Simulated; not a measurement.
# Relaxing manganese (fcc)

Level of theory: DFT, PBE, plane waves (420 eV) with PAW, scalar-relativistic.

k-point mesh 12×12×9, Fermi-Dirac smearing 0.05 eV, starting moments 3.00, -3.00 μB. Cell and atoms relax.

Starting structure:

```cif
data_structure
_symmetry_space_group_name_H-M 'P 1'
_symmetry_Int_Tables_number 1
_cell_length_a 2.5518
_cell_length_b 2.5518
_cell_length_c 3.6088
_cell_angle_alpha 90.000
_cell_angle_beta 90.000
_cell_angle_gamma 90.000
_cell_volume 23.50
loop_
_atom_site_label
_atom_site_type_symbol
_atom_site_fract_x
_atom_site_fract_y
_atom_site_fract_z
_atom_site_occupancy
Mn1 Mn 0.00000 0.00000 0.00000 1
Mn2 Mn 0.50000 0.50000 0.50000 1
```

Problem. What cell does the relaxation end in?

Solution. I4/mmm (spin ignored) with a = 2.572 Å, c = 3.458 Å (c/a = 1.344); 11.44 Å³ per atom against 11.75 at the start (-2.6 %).

Problem. How much energy does the relaxation gain?

Solution. 13.2 meV per atom.

Problem. Which magnetic state does it end in?

Solution. antiferromagnetic, largest moment 1.80 μB in the atomic sphere; moments 1.80, -1.80 μB.

The PBE relaxation behind this (2 atoms in its input) took 80 s (wall time) on one thread of Intel Xeon Platinum 8259CL (Skylake/Cascade Lake). Command: `dft run input.yaml --threads 1 --pin off --max-ram 3584MiB --backend cpu --events-out ev --progress --plain --runs-dir out`. The host was shared, and the program was a development build.
